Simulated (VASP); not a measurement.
Wanted: the native input for a VASP 6.6.1 run.

- Task: relaxation of cell and atoms
- Functional: PBE
- Potentials or basis: VASP PAW PBE potentials, release 54 (Cu, O)
- Cutoff: 600 eV
- k mesh: 11 × 11 × 10
- Occupations: fermi-dirac, width 0.05 eV
- Spin: no spin polarisation
- Further INCAR settings: ALGO = Fast; EDIFF = 1e-06; IBRION = 2; EDIFFG = -0.02; NSW = 40; ISIF = 3

The structure of CuO lies in POSCAR:

```
CuO
1.0
    2.8363251100      0.0000000000      0.0000000000
   -1.4181625500      2.4563296000      0.0000000000
    0.0000000000      0.0000000000      2.7681127800
Cu O
1 1
Direct
    0.0000000000      0.0000000000      0.0000000000
    0.6666666667      0.3333333333      0.5000000000
```

Measurements of this composition are mostly on another form, of space group No. 15.

The input as run:

INCAR

```
SYSTEM = CuO
ALGO = Fast
EDIFF = 1E-6
EDIFFG = -0.02
ENCUT = 600
GGA = PE
IBRION = 2
ISIF = 3
ISMEAR = -1
LASPH = .TRUE.
LCHARG = .FALSE.
LREAL = .FALSE.
LWAVE = .FALSE.
NELM = 60
NSW = 40
PREC = Accurate
SIGMA = 0.05
```

KPOINTS

```
k-points
0
G
  11 11 10
  0 0 0
```

Potentials or basis: VASP PAW PBE potentials, release 54 (Cu, O).

Command:

```sh
$ cat potpaw_PBE.54/Cu/POTCAR potpaw_PBE.54/O/POTCAR > POTCAR
$ mpirun -np 1 vasp_std > vasp.out
```

It gave:

```json
{
  "Relaxed volume": "9.70 Å³/atom",
  "Relaxed cell": "a = 2.886 Å, b = 2.886 Å, c = 2.689 Å, α = 90.00°, β = 90.00°, γ = 120.00°",
  "Space group after relaxing (to 0.05 Å)": "P-6m2 (No. 187)",
  "Energy gained by relaxing": "9.7 meV/atom",
  "Ionic steps": "5",
  "Pressure after relaxing": "-0.1 GPa",
  "Band gap on the k mesh": "none (metal or under the smearing width)"
}
```

Caveat: an odd number of electrons without spin polarisation forces a metal; a magnetic or distorted state may lie lower; the run has no spin polarisation; semilocal functionals often make such compounds metallic where correlation or magnetic order opens a gap, which also shifts bond lengths.

It took 30 s on 1 thread of Intel(R) Xeon(R) 6975P-C (Granite Rapids), with other jobs on the host, peak memory 0.16 GiB.
